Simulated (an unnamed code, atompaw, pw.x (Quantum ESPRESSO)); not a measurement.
Si: does the PAW (atompaw) potential hold in the solid?

silicon, PAW, made with atompaw 4.2.0.5 (PBE, scalar-relativistic). Core [Ne], reference 3s2 3p2. Waves: 3s (bound): rc 2.75 bohr; 3s channel at 1.85 Ry: rc 1.45 bohr; 3p (bound): rc 2.62 bohr; 3p channel at 1.1 Ry: rc 2.75 bohr; 3d channel at 0.3 Ry: rc 2.75 bohr; 3d channel at 1.85 Ry: rc 2.30 bohr. Local part: vpsmatchnc scheme with l = 3 at 0 Ry, radius 1.95 bohr. Core correction: smooth core density matched at 1.40 bohr. Augmentation charge: sinc compensation charge, radius 2.00 bohr; PAW radius 2.75 bohr; waves and projectors: custom polynom vanderbiltortho.

Atomic tests: cutoffs needed: 6 Ry and 8 Ry (the cutoffs (Ry, on a coarse ladder) from which the occupation-weighted sum of valence levels, in a spherical-Bessel basis at the reference potential, stays within 10 and 1 mRy of its value at 400 Ry); ghost test: no extra level below or beside the all-electron valence levels (s, p, d, f tested) (spherical-Bessel basis up to 400 Ry, 20 bohr box); lowest eigenvalue of the overlap operator: 0.37 (s channel).

Crystal test: diamond Si in pw.x 7.5, no spin, 8³ k-points, Fermi–Dirac smearing 0.01 Ry, cutoffs 40/400 Ry. The reference is all-electron LAPW (unnamed code) with the same functional, mesh and smearing; V0 and B0 come from Birch–Murnaghan fits to the pressures at five volumes. Errors are pseudo minus all-electron; Δ is the rms difference of the E(V) curves that follow from these fits, minima aligned, over ±6 % about the mean V0. Mesh and smearing are coarse, so the numbers serve the comparison and aren't converged zero-temperature values; the lattice is a test structure that the element need not adopt.

```csv
V (Å³/atom),P all-electron (GPa),P pseudo (GPa)
19.440,5.01,5.07
19.951,2.31,2.35
20.463,-0.05,-0.02
20.975,-2.12,-2.11
21.486,-3.93,-3.93
```

All-electron: a0 = 5.469 Å (V0 = 20.45 Å³/atom), B0 = 88.5 GPa.

Pseudopotential: mean pressure error (GPa): +0.03; a0 (Å): 5.470; a0 error (%): +0.01; B0 error (%): +0.5; Δ (meV/atom): 0.1. The largest radius (2.75 bohr) exceeds half the bond length (2.24 bohr), so the spheres overlap, which is one possible source of error among others.

Q: At the middle volume, how do free energy and pressure move when the wave cutoff is lowered (ecutrho held at 400 Ry)?

A:

| cutoff (Ry) | shift of F (meV/atom) | shift of P (GPa) |
| --- | --- | --- |
| 18 | +3.4 | -0.02 |
| 24 | +1.2 | -0.00 |
| 32 | +0.2 | -0.00 |

The run at the middle volume (29 k-points, 9 iterations) took about 12 s on one core of a shared host (Intel(R) Xeon(R) 6975P-C, 192 threads, 756 GiB, load 83).
